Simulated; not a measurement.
The calculation used an electronic-structure code, DFT PBE, scalar-relativistic, plane waves, PAW. All cells share a 420 eV cutoff and Γ-centred k meshes spaced at most about 0.3 Å⁻¹ (about 0.25 or finer for metals, 2π included). Spin is collinear in cells that carry moments; the others ran without spin or lost their moments.

All energies are static (0 K, no zero-point motion).

Two relaxed structures of InRuF4:

1. (parallel moments up to 0.6 μB)

Space group I4/mcm (No. 140). a = 5.420 Å, b = 5.420 Å, c = 13.423 Å, α = 90.00°, β = 90.00°, γ = 90.00°
```json
{"atom": "In", "site": "4b", "symmetry": "-42m", "x": "0.5000", "y": "0.0000", "z": "0.2500"}
{"atom": "Ru", "site": "4c", "symmetry": "4/m..", "x": "0.5000", "y": "0.5000", "z": "0.0000"}
{"atom": "F", "site": "8f", "symmetry": "4..", "x": "0.0000", "y": "0.0000", "z": "0.3518"}
{"atom": "F", "site": "8h", "symmetry": "m.2m", "x": "0.1694", "y": "0.6694", "z": "0.0000"}
```

2. (no moments)

Space group I4/mcm (No. 140). a = 5.407 Å, b = 5.407 Å, c = 13.425 Å, α = 90.00°, β = 90.00°, γ = 90.00°
```tsv
atom	site	symmetry	x	y	z
In	4b	-42m	0.5000	0.0000	0.2500
Ru	4c	4/m..	0.5000	0.5000	0.0000
F	8f	4..	0.0000	0.0000	0.3517
F	8h	m.2m	0.1699	0.6699	0.0000
```

Question: Which magnetic state is lower, and by how much?

Answer: Cell 1 is lower, by 16 meV/atom. The two are one arrangement of atoms in two magnetic states, so this is the energy between those states, with the strain that each brings. Cell 1 has space group I4/mcm (No. 140), 16.4 Å³/atom and no gap on its mesh; cell 2 has space group I4/mcm (No. 140), 16.4 Å³/atom and no gap. Both come from invented guesses.

For metals, differences of a few meV/atom aren't resolved. Weakly bound directions are ill-defined at this level, which has no dispersion term (I4/mcm at 16.4 Å³/atom), and this can change margins and order among such cells. The magnetic state reached may not be the lowest.
